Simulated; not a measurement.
**Equation of state of yttrium, beta-Sn type**

These are results of DFT, RPBE, plane waves (420 eV) with PAW, scalar-relativistic, not measurements. The PAW files were generated under PBE, with cores re-solved for the functional.

The cell is scaled uniformly from the relaxed one, with fractional coordinates and shape fixed. Energies are extrapolated to zero smearing, pressures are those at the given smearing. Because the bonds are stretched with the cell, B₀ of this curve lies above the true bulk modulus of such a structure. Magnetic state: spin not included.

| V (Å³/atom) | E − E₀ (meV/atom) | P (GPa) |
| --- | --- | --- |
| 30.408 | 53.1 | 4.78 |
| 31.790 | 21.3 | 2.90 |
| 33.172 | 4.5 | 1.31 |
| 34.554 | 0.1 | -0.02 |
| 35.936 | 6.2 | -1.15 |
| 37.319 | 21.3 | -2.11 |
| 38.701 | 44.0 | -2.92 |

**Question.** Fit a third-order Birch-Murnaghan equation.

**Answer.** V₀ = 34.40 Å³/atom, B₀ = 31 GPa, B₀′ = 3.2.

Time and hardware: 7 timed runs behind this (RPBE equation of state; inputs of 2 atoms) took 7.1 to 12 s of wall time each (median 10 s), on 2 threads of Intel Xeon Platinum 8259CL (Skylake/Cascade Lake). The hosts were shared with other jobs. The program was a development build.
